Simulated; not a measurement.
This input for BiF3-type LaMg3 was spoiled on purpose:

```yaml
crystal:
  lattice:
    - [0.0, 3.7539269637, 3.7539269637]
    - [3.7539269637, 0.0, 3.7539269637]
    - [3.7539269637, 3.7539269637, 0.0]
  atoms:
    - { symbol: La, position: [0.0, 0.0, 0.0] }
    - { symbol: Mg, position: [0.5, 0.5, 0.5] }
    - { symbol: Mg, position: [0.25, 0.25, 0.25] }
    - { symbol: Mg, position: [0.75, 0.75, 0.75] }
basis:
  ecutwfc: 420
  ecutrho_ratio: 4
kpoints:
  mp_grid: { grid: [8, 8, 8] }
hamiltonian:
  xc: pbe
scf:
  occupations: { method: gaussian, width: 0.05 }
  max_iter: 100
output:
  forces: true
  stress: true
total_charge: -6
```

Launched as:
```sh
dft run input.yaml --threads 2 --pin off --max-ram 2662MiB --backend cpu --events-out ev --progress --plain --runs-dir out
```

Question: What is wrong with it?

Answer: A charge that the system can't hold. Against the sound input: total_charge: -6 (the cap on iterations is only a precaution).

What the program printed:

```
SCF iter   1: F=—  HF=-12022.740043 eV  |F-HF|=—  |Δ(HF+E_count)|=         —  Δρ=3.56e-1  dr2=9.20e1
SCF iter   2: F=—  HF=-11985.643467 eV  |F-HF|=—  |Δ(HF+E_count)|=    3.71e1  Δρ=1.47e-1  dr2=2.44e1
SCF iter   3: F=—  HF=-11974.236562 eV  |F-HF|=—  |Δ(HF+E_count)|=    1.14e1  Δρ=5.17e-2  dr2=3.86e0
SCF iter   4: F=—  HF=-11972.424250 eV  |F-HF|=—  |Δ(HF+E_count)|=    1.81e0  Δρ=1.22e-2  dr2=1.15e-1
SCF iter   5: F=—  HF=-11972.411851 eV  |F-HF|=—  |Δ(HF+E_count)|=   1.24e-2  Δρ=2.23e-3  dr2=3.24e-3
SCF iter   6: F=—  HF=-11972.411480 eV  |F-HF|=—  |Δ(HF+E_count)|=   3.71e-4  Δρ=7.40e-4  dr2=3.14e-4
SCF iter   7: F=—  HF=-11972.411485 eV  |F-HF|=—  |Δ(HF+E_count)|=   5.56e-6  Δρ=1.77e-4  dr2=4.94e-5
SCF iter   8: F=—  HF=-11972.411490 eV  |F-HF|=—  |Δ(HF+E_count)|=   4.35e-6  Δρ=4.56e-5  dr2=1.74e-6
SCF iter   9: F=-11972.411490 eV  HF=-11972.411490 eV  |F-HF|=2.01e-8  |Δ(HF+E_count)|=   2.68e-7  Δρ=7.66e-6  dr2=5.24e-8
```

```
SCF 1 converged in 9 iterations: F = -11972.411490 eV  dr2 = 5.24e-8
SCF converged after 9 iterations
Free energy (F): -11972.411490 eV
E sigma→0 (E₀):  -11972.408445 eV
Entropy (-TS):   -0.006089 eV (-1.522 meV/atom)
Fermi energy:    8.818078 eV
--- Forces (eV/Å), atoms counted from 1 ---
  atom   1  La     0.00000000     0.00000000     0.00000000
  atom   2  Mg     0.00000000     0.00000000     0.00000000
  atom   3  Mg     0.00000000     0.00000000     0.00000000
  atom   4  Mg     0.00000000     0.00000000     0.00000000
--- Stress (GPa, compression-positive) ---
      -27.528185       0.000000       0.000000
        0.000000     -27.528185       0.000000
        0.000000       0.000000     -27.528185
  P = ⅓ Tr σ = -27.5282 GPa (-275.282 kbar)
```

The run converged all the same; its pressure of -28 GPa shows the fault against the sound run's. The net charge is balanced by a uniform background. Cost: 3.9 s on 2 threads of Intel(R) Xeon(R) Platinum 8259CL CPU @ 2.50GHz (Skylake/Cascade Lake), with other jobs on the host, peak memory 0.46 GiB. The run before the change (PBE, 420 eV, 8×8×8 mesh) gave:

| run | P (GPa) | gap on the mesh (eV) | cell moment (μB) | largest force component (eV/Å) |
| --- | --- | --- | --- | --- |
| sound | 0.0 | metal | – | 0.000 |
| spoiled | -27.5 | metal | – | 0.000 |

The compound is reported in the structure type of the start.
